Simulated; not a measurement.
The elements of this relaxed trial crystal are hidden behind letters.

```
lattice vectors (Å)
   2.0803    1.2011    4.2706
  -2.0803    1.2011    4.2706
   0.0000   -2.4021    4.2706
fractional positions
X 0.0000 0.0000 0.0000
X 0.4052 0.4052 0.4052
X 0.5948 0.5948 0.5948
Z 0.2121 0.2121 0.2121
Z 0.7879 0.7879 0.7879
```

Level of theory: DFT PBE, scalar-relativistic, plane waves, PAW. The final run on the 5-atom cell used 420 eV, a Γ-centred 12×12×12 mesh, 0.10 eV smearing and collinear spin.

```
Space group                                 : R-3m (No. 166)
Conventional cell                           : a = 4.161 Å, c = 12.812 Å
Volume per atom                             : 12.80 Å³
Density                                     : 14.12 g/cm³
Energy over the elements                    : +0.21 eV/atom
Gap on the 12×12×12 mesh of the 5-atom cell : 0 eV (a metal)
Net moment per atom                         : 0.06 μB
```

Energies are uncorrected and count from the elements' standard states at the same level.

Problem. X is a d-block element of period 4 and Z is a d-block element of period 6. Which elements are they?

Solution. X = Co, Z = W, so the formula is Co3W2. Density times volume gives a mean mass of 14.12 × 12.80/1.6605 = 108.8 u per atom, and this set has 108.9 u. Co on a site of symmetry -3m is surrounded by 6 Co at 2.57 Å and 8 W at 2.72–2.86 Å; Co on a site of symmetry 3m has 4 Co at 2.43–2.57 Å, 4 W at 2.47–2.48 Å, 3 W at 3.00 Å and 3 Co at 3.03 Å; W is surrounded by 4 Co at 2.47–2.48 Å, 3 W at 2.67 Å and 7 Co at 2.72–3.00 Å. Other sets within the hints have nearly the same mass, so mass alone doesn't settle it; this one was computed.

Spin–orbit coupling, which can matter for W, is left out. Another magnetic order may lie lower. Symmetry constrained the relaxation, so the result can be a saddle point.

Wall times with 5 atoms in the input, where recorded: PBE single point, 6.5 s; PBE cell relaxation (2 runs), 34 s to 1.8 min each. They ran on 4 threads of Arm Neoverse V1. Launch command: `dft run input.yaml --threads 4 --pin off --max-ram 8192MiB --backend cpu --events-out ev --progress --plain --runs-dir out`. The times give a sense of scale, and aren't a controlled comparison. The hosts were shared with other jobs. The program was a development build.
